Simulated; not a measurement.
A generator proposed this cell of Li₃LaTe.

```
Li La Te
1.0
     4.32294    0.00000    0.00000
     0.00000    4.32294    0.00000
     0.00000    0.00000    4.32294
Li La Te
3 1 1
Direct
  0.00000 0.50000 0.50000
  0.50000 0.50000 0.00000
  0.50000 0.00000 0.50000
  0.00000 0.00000 0.00000
  0.50000 0.50000 0.50000
```

The calculation used DFT PBE, scalar-relativistic, plane waves, PAW. Plane waves to 420 eV, a k mesh through Γ of 4×4×4 on the computed 5-atom cell and Gaussian smearing (0.10 eV); no spin polarisation.

Energies over the elements count from the elements' standard structures at the same level, with no fitted energy shifts.

Task: Estimate its pressure, forces and energy as it stands.

Result: The pressure is 27.9 GPa (it wants to expand), the largest force is 0.00 eV/Å (symmetry fixes the atoms), and the energy is +0.44 eV/atom against the elements. The shortest distance is 2.16 Å.

Task: Is it a good guess?

Result: A rough one: relaxing gains about 0.60 eV/atom (the start's value is from the coarse mesh, so the gain is rough) in 12 ionic steps and ends at −0.16 eV/atom on the finer mesh. The symmetry stays Pm-3m (No. 221). The end has the antiperovskite type. The volume per atom grows by 67.5 %, from 16.2 to 27.1 Å³. The shortest distance goes from 2.16 Å (Li–Te) to 2.57 Å (Li–Te). Conventional cell: a = 5.134 Å. Li has 2 Te at 2.57 Å, 4 La at 3.63 Å and 8 Li at 3.63 Å; La is surrounded by 12 Li at 3.63 Å; around Te lie 6 Li at 2.57 Å and 8 La at 4.45 Å.

The last run used an 8×8×8 mesh for its 5-atom cell and Gaussian smearing of 0.10 eV. Spin–orbit coupling, which can matter for Te, is left out. The cell is a metal run without spin; a magnetic state may lie lower. The reference form of Te is held partly by dispersion forces, which this level lacks. The relaxation can't lower the symmetry of the start, and the grade says only how near the guess is to its own end. A structure relaxed within its symmetry needn't be a true minimum. Another cell of Li3LaTe relaxed alike, in I4mm, lies 0.42 eV/atom lower, so this cell isn't the stable form at this level.

Wall times with 5 atoms in the input, where recorded: PBE single point, 1.7 s; PBE cell relaxation (3 runs), 18 s to 4.6 min each. They ran on one thread of AMD EPYC 7R43 (Zen 3). Launch command: `dft run input.yaml --threads 1 --pin off --max-ram 2560MiB --backend cpu --events-out ev --progress --plain --runs-dir out`. This isn't a like-for-like benchmark. The hosts were shared, and the program was a development build.
